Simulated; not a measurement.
WS2 (CdCl2 type): a single-point calculation in a PAW code (r2SCAN). Cell and atoms come from a relaxation with r2SCAN+rVV10.

The input:
```yaml
crystal:
  lattice:
    - [1.5985959961, 0.9229498287, 6.0871024718]
    - [-1.5985959961, 0.9229498287, 6.0871024718]
    - [0.0, -1.8458996574, 6.0871024718]
  atoms:
    - { symbol: W, position: [0.0, 0.0, 0.0] }
    - { symbol: S, position: [0.2477300226, 0.2477300226, 0.2477300226] }
    - { symbol: S, position: [0.7522699774, 0.7522699774, 0.7522699774] }
kpoints:
  mp_grid: { grid: [10, 10, 10] }
  band_path:
    path:
      - [0.0, 0.0, 0.0]
      - [0.5, 0.5, 0.5]
      - [0.8180068082, 0.1819931918, 0.5]
      - [0.5, -0.1819931918, 0.1819931918]
      - [0.5, 0.0, 0.0]
      - [0.3409965959, -0.3409965959, 0.0]
      - [0.6590034041, 0.0, 0.3409965959]
      - [0.5, 0.0, 0.5]
      - [0.5, -0.1637938726, 0.1637938726]
    npoints: 1
hamiltonian:
  xc: r2scan
scf:
  occupations: { method: fermi_dirac, width: 0.02 }
  n_extra_bands: 4
output:
  forces: true
  stress: true
  eigenvalues: true
  write_density: true
  write_potential: true
  elf: true
  volumetric_format: npy
```

Command: `dft run input.yaml --threads 2 --pin off --max-ram 2211MiB --backend cpu --events-out ev --progress --plain --runs-dir out`. Wall time 11 s on 2 threads of Arm Neoverse V1 (shared host); peak host memory 0.48 GiB.

What the program printed (shortened):
```
scf.n_extra_bands = 4 over 13 filled bands (N_el = 26.0): the run solves 17 bands
Pseudopotential: W, paw, valence charge 14, recommended cutoff 500 eV (meta_gga)
Pseudopotential: S, paw, valence charge 6, recommended cutoff 500 eV (meta_gga)
Functional definition: r2SCAN
Crystal: 3 atoms, lattice volume = 53.886 Å³
Basis set: ecut = 500 eV, 1367 PW (Γ), FFT grids on a1−a2, a2, −a2+a3
Symmetry: 12 space group operations
Space group: R-3m (ITA 166)
k-points: 116 of 1000
Free energy (F): -12210.706120 eV
Internal energy: -12210.705310 eV  (E = F + TS)
E sigma→0 (E₀):  -12210.705715 eV
Entropy (-TS):   -0.000810 eV (-0.270 meV/atom)
Fermi energy:    11.705374 eV
--- Forces (eV/Å), atoms counted from 1 ---
  atom   1  W       0.00000      0.00000      0.00000
  atom   2  S       0.00000      0.00000      0.07802
  atom   3  S       0.00000      0.00000    -0.07802
--- Stress (GPa, compression-positive) ---
        1.250672       0.000000       0.000000
        0.000000       1.250672       0.000000
        0.000000       0.000000       1.296991
  P = ⅓ Tr σ = 1.2661 GPa (12.661 kbar)
```

bands.tsv, columns around the gap (it counts bands from 0):
```tsv
# k_distance	band_8	band_9	band_10	band_11	band_12	band_13	band_14	band_15	band_16
# fermi_ev = 11.705374
# [0, 0, 0] at k_distance = 0.000000
# [0.5, 0.5, 0.5] at k_distance = 0.516106
# [0.8180068082, 0.1819931918, 0.5] at k_distance = 1.766013
# [0.5, -0.1819931918, 0.1819931918] at k_distance = 2.125556
# [0.5, 0, 0] at k_distance = 2.840870
# [0.3409965959, -0.3409965959, 0] at k_distance = 3.533224
# [0.6590034041, 0, 0.3409965959] at k_distance = 3.881228
# [0.5, 0, 0.5] at k_distance = 4.506181
# [0.5, -0.1637938726, 0.1637938726] at k_distance = 5.189000
# levels_relative_to = fermi_ev
0.000	-4.535	-2.146	-1.340	-0.905	-0.905	-0.647	-0.647	3.515	3.515
0.516	-4.510	-4.504	-0.886	-0.886	-0.780	-0.780	-0.122	3.657	3.657
1.766	-6.095	-5.039	-4.365	-3.869	0.353	0.665	1.200	3.690	3.999
2.126	-6.095	-5.039	-4.365	-3.869	0.353	0.665	1.200	3.690	3.999
2.841	-5.866	-4.728	-3.475	-2.132	-2.078	1.680	2.531	3.684	4.446
3.533	-6.222	-4.922	-4.479	-3.902	0.373	0.929	0.934	3.587	4.070
3.881	-6.222	-4.922	-4.479	-3.902	0.373	0.929	0.934	3.587	4.070
4.506	-5.081	-4.629	-3.448	-2.490	-2.339	1.681	2.309	4.176	4.271
5.189	-6.219	-4.837	-4.497	-4.005	0.540	0.832	0.907	3.424	4.171
```
In order the rows are Γ, T, H₂, H₀, L, S₀, S₂, F, H₀–L (0.10).

Planar averages along the third cell vector, from rho_z.tsv and v_z.tsv (valence density with its augmentation; electrostatic potential energy of an electron, of which only differences have a meaning):
```tsv
z (Å)	ρ (e/Å³)	v_es (eV)
0.00	0.767	1.41
0.27	0.760	1.47
0.53	0.731	1.69
0.80	0.674	2.20
1.06	0.590	3.04
1.33	0.497	4.10
1.59	0.415	5.28
1.86	0.356	6.43
2.12	0.324	7.47
2.39	0.309	8.34
2.65	0.302	9.07
2.92	0.299	9.63
3.18	0.298	9.84
3.45	0.299	9.63
3.71	0.302	9.07
3.98	0.309	8.34
4.24	0.324	7.47
4.51	0.356	6.43
4.77	0.415	5.28
5.04	0.497	4.10
5.30	0.590	3.04
5.57	0.674	2.20
5.83	0.731	1.69
6.10	0.760	1.47
```

r2SCAN gives no gap: the lowest nominally empty band dips 1.32 eV below the top of the last filled one (its bottom at T, the top at H₀–L (0.10 of the way from H₀)), so the cell is a metal or semimetal at this level. With the atoms held, the mean pressure is +1.27 GPa (compression positive). The largest force is 0.08 eV/Å.

Simulation only: spin-unpolarised, and no claim that this is the phase found in nature.

The runs are scalar-relativistic, without spin-orbit coupling.
